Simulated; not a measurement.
# BaS (WC type): a single-point run

Aim: a sound single-point run of BaS (WC type). The structure is shown as the input types it.

Computed with an electronic-structure code (DFT r2SCAN, scalar-relativistic, plane waves, PAW, unless a step's input says otherwise).

2 further runs of the same task are left out: 2 set aside as unsound or not needed. Runs told in other sessions of the task aren't counted.

## Step 1: The system as given

Symmetry: P-6m2, No. 187, hexagonal system. Conventional cell: a = 4.360 Å, b = 4.360 Å, c = 3.975 Å, α = 90.00°, β = 90.00°, γ = 120.00°. Ba (site symmetry -6m2) has 6 S at 3.21 Å in its first shell of neighbours. Around S (site symmetry -6m2) lie 6 Ba at 3.21 Å.

Coordinates:

```xyz
2
Lattice="4.3601 0.0000 0.0000 -2.1801 3.7760 0.0000 0.0000 0.0000 3.9749" Properties=species:S:1:pos:R:3 pbc="T T T"
Ba    0.0000    0.0000    0.0000
S     2.1801    1.2587    1.9874
```

## Step 2: Running it

The input, input.yaml:

```yaml
crystal:
  lattice:
    - [4.3601207102, 0.0, 0.0]
    - [-2.1800603551, 3.7759752986, 0.0]
    - [0.0, 0.0, 3.9748508368]
  atoms:
    - { symbol: Ba, position: [-3.700743415525e-17, 0.0, 0.0] }
    - { symbol: S, position: [0.6666666666667, 0.3333333333333, 0.5] }
basis:
  ecutwfc: 500
  ecutrho_ratio: 4
kpoints:
  mp_grid: { grid: [6, 6, 6] }
hamiltonian:
  xc: r2scan
scf:
  occupations: { method: fixed }
  max_iter: 75
output:
  forces: true
  stress: true
```

On the command line:

```console
dft run input.yaml --threads 2 --pin off --max-ram 2662MiB --backend cpu --events-out ev --progress --plain --runs-dir out
```

What happens when this is run?

The run converged and reported no error. Convergence says nothing about whether the input makes sense.

Fixed occupations are right only where a gap separates filled from empty bands at every k-point. This system has one (2.40 eV on the mesh), so they are sound here.

The occupations need no remedy; a run with other occupations serves as a check.

Of two timed runs behind this (inputs of 2 atoms), the shorter needed 3.7 s of wall time and the longer 21 s, on 2 threads of Arm Neoverse V1. Of these: r2SCAN single point, 21 s. The hosts were shared, and the program was a development build.
